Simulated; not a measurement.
The calculation used an electronic-structure code, DFT PBE, scalar-relativistic, plane waves, PAW. All cells share a 420 eV cutoff and Γ-centred k meshes spaced at most about 0.3 Å⁻¹ (about 0.25 or finer for metals, 2π included). No spin polarisation.

Temperature and zero-point effects are left out.

Problem. Order these relaxed structures of ZnCd2O3 by energy, lowest first, with the energy over the lowest of them.
A.

```cif
data_structure
_symmetry_space_group_name_H-M 'P-3m1'
_symmetry_Int_Tables_number 164
_cell_length_a 3.2586
_cell_length_b 3.2586
_cell_length_c 8.0670
_cell_angle_alpha 90.000
_cell_angle_beta 90.000
_cell_angle_gamma 120.000
_cell_volume 74.18
loop_
_atom_site_label
_atom_site_type_symbol
_atom_site_symmetry_multiplicity
_atom_site_Wyckoff_symbol
_atom_site_fract_x
_atom_site_fract_y
_atom_site_fract_z
_atom_site_occupancy
Zn1 Zn 1 a 0.00000 0.00000 0.00000 1
Cd1 Cd 2 d 0.33333 0.66667 0.67626 1
O1 O 2 d 0.66667 0.33333 0.85570 1
O2 O 1 b 0.00000 0.00000 0.50000 1
```

B.

```cif
data_structure
_symmetry_space_group_name_H-M 'I4/mmm'
_symmetry_Int_Tables_number 139
_cell_length_a 3.3082
_cell_length_b 3.3082
_cell_length_c 13.7466
_cell_angle_alpha 90.000
_cell_angle_beta 90.000
_cell_angle_gamma 90.000
_cell_volume 150.44
loop_
_atom_site_label
_atom_site_type_symbol
_atom_site_symmetry_multiplicity
_atom_site_Wyckoff_symbol
_atom_site_fract_x
_atom_site_fract_y
_atom_site_fract_z
_atom_site_occupancy
Zn1 Zn 2 a 0.00000 0.00000 0.00000 1
Cd1 Cd 4 e 0.50000 0.50000 0.16420 1
O1 O 4 e 0.00000 0.00000 0.15620 1
O2 O 2 b 0.50000 0.50000 0.00000 1
```

C.

```cif
data_structure
_symmetry_space_group_name_H-M 'P3m1'
_symmetry_Int_Tables_number 156
_cell_length_a 3.4834
_cell_length_b 3.4834
_cell_length_c 8.7221
_cell_angle_alpha 90.000
_cell_angle_beta 90.000
_cell_angle_gamma 120.000
_cell_volume 91.66
loop_
_atom_site_label
_atom_site_type_symbol
_atom_site_symmetry_multiplicity
_atom_site_Wyckoff_symbol
_atom_site_fract_x
_atom_site_fract_y
_atom_site_fract_z
_atom_site_occupancy
Zn1 Zn 1 a 0.00000 0.00000 0.33459 1
Cd1 Cd 1 b 0.33333 0.66667 0.01422 1
Cd2 Cd 1 c 0.66667 0.33333 0.66007 1
O1 O 1 c 0.66667 0.33333 0.91230 1
O2 O 1 a 0.00000 0.00000 0.55969 1
O3 O 1 b 0.33333 0.66667 0.26913 1
```

D.

```cif
data_structure
_symmetry_space_group_name_H-M 'I-4m2'
_symmetry_Int_Tables_number 119
_cell_length_a 3.4816
_cell_length_b 3.4816
_cell_length_c 15.0612
_cell_angle_alpha 90.000
_cell_angle_beta 90.000
_cell_angle_gamma 90.000
_cell_volume 182.57
loop_
_atom_site_label
_atom_site_type_symbol
_atom_site_symmetry_multiplicity
_atom_site_Wyckoff_symbol
_atom_site_fract_x
_atom_site_fract_y
_atom_site_fract_z
_atom_site_occupancy
Zn1 Zn 2 a 0.00000 0.00000 0.00000 1
Cd1 Cd 4 e 0.50000 0.50000 0.15926 1
O1 O 4 f 0.50000 0.00000 0.43171 1
O2 O 2 c 0.00000 0.50000 0.25000 1
```

Solution. D (0 meV/atom), C (22 meV/atom), A (53 meV/atom), B (77 meV/atom). Forms: D I-4m2; C P3m1; A P-3m1; B I4/mmm. Counting O atoms around Cd and Zn (those within 1.25 times the shortest such distance or 1.15 times the sum of covalent radii, 1.27 where that leaves under three): D has Zn 4, Cd 4; C has Zn 4, Cd 4; A has Zn 6, Cd 6; B has Zn 6, Cd 6. All come from invented guesses.

For metals, differences of a few meV/atom aren't resolved. Cells relaxed within their symmetry can be saddle points. Some candidate types were left out of the draw beforehand, so a known form may be missing.
